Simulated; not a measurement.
This Si3GeC4 structure is the end of a relaxation. The cell was found from a structure generator's guess, not taken from experiment.

All numbers below come from DFT PBE, scalar-relativistic, plane waves, PAW. Cutoff 420 eV, Γ-centred mesh, Gaussian smearing, no spin polarisation.

```cif
data_structure
_symmetry_space_group_name_H-M 'P 1'
_symmetry_Int_Tables_number 1
_cell_length_a 3.1374
_cell_length_b 3.1374
_cell_length_c 8.8668
_cell_angle_alpha 90.000
_cell_angle_beta 90.000
_cell_angle_gamma 90.000
_cell_volume 87.28
loop_
_atom_site_label
_atom_site_type_symbol
_atom_site_fract_x
_atom_site_fract_y
_atom_site_fract_z
_atom_site_occupancy
Si1 Si 0.00000 0.00000 0.74470 1
Si2 Si 0.00000 0.00000 0.25530 1
Si3 Si 0.50000 0.50000 0.50000 1
Ge1 Ge 0.50000 0.50000 0.00000 1
C1 C 0.50000 0.00000 0.13478 1
C2 C 0.00000 0.50000 0.37755 1
C3 C 0.50000 0.00000 0.62245 1
C4 C 0.00000 0.50000 0.86522 1
```

The zero of energy is the elements' standard structures at the same level; no fitted shifts are applied.

(1) What space group does it have?

(2) How far does it lie from the elements in energy?

(3) Is it a metal?

Answers

(1) P-4m2 (No. 115), with Si and Ge ordered on zinc blende sites. Conventional cell: a = 3.137 Å, c = 8.867 Å. Si on a site of symmetry 2mm has 4 C at 1.90–1.91 Å; Si on a site of symmetry -4m2 has 4 C at 1.91 Å; around Ge lie 4 C at 1.97 Å; C on its first site is surrounded by 2 Si at 1.90 Å and 2 Ge at 1.97 Å; 1 more site not described.

(2) −0.033 eV/atom. A negative formation energy is needed for stability but isn't enough: competing phases decide.

(3) No, the gap on the 10×10×4 mesh is 1.42 eV.

The last run used a 10×10×4 mesh (in the run's order of axes) for its 8-atom cell and Gaussian smearing of 0.02 eV. Kohn–Sham gaps at this level usually fall short of measured ones. The reference form of C is held partly by dispersion forces, which this level lacks. Symmetry constrained the relaxation, so the result can be a saddle point.

Wall times with 8 atoms in the input, where recorded: PBE single point, 5.8 s; PBE cell relaxation (2 runs), 39 to 59 s each. They ran on one thread of Arm Neoverse V1. Launch command: `dft run input.yaml --threads 1 --pin off --max-ram 2560MiB --backend cpu --events-out ev --progress --plain --runs-dir out`. Each time covers all that its run computed. The hosts were shared with other jobs. The program was a development build.
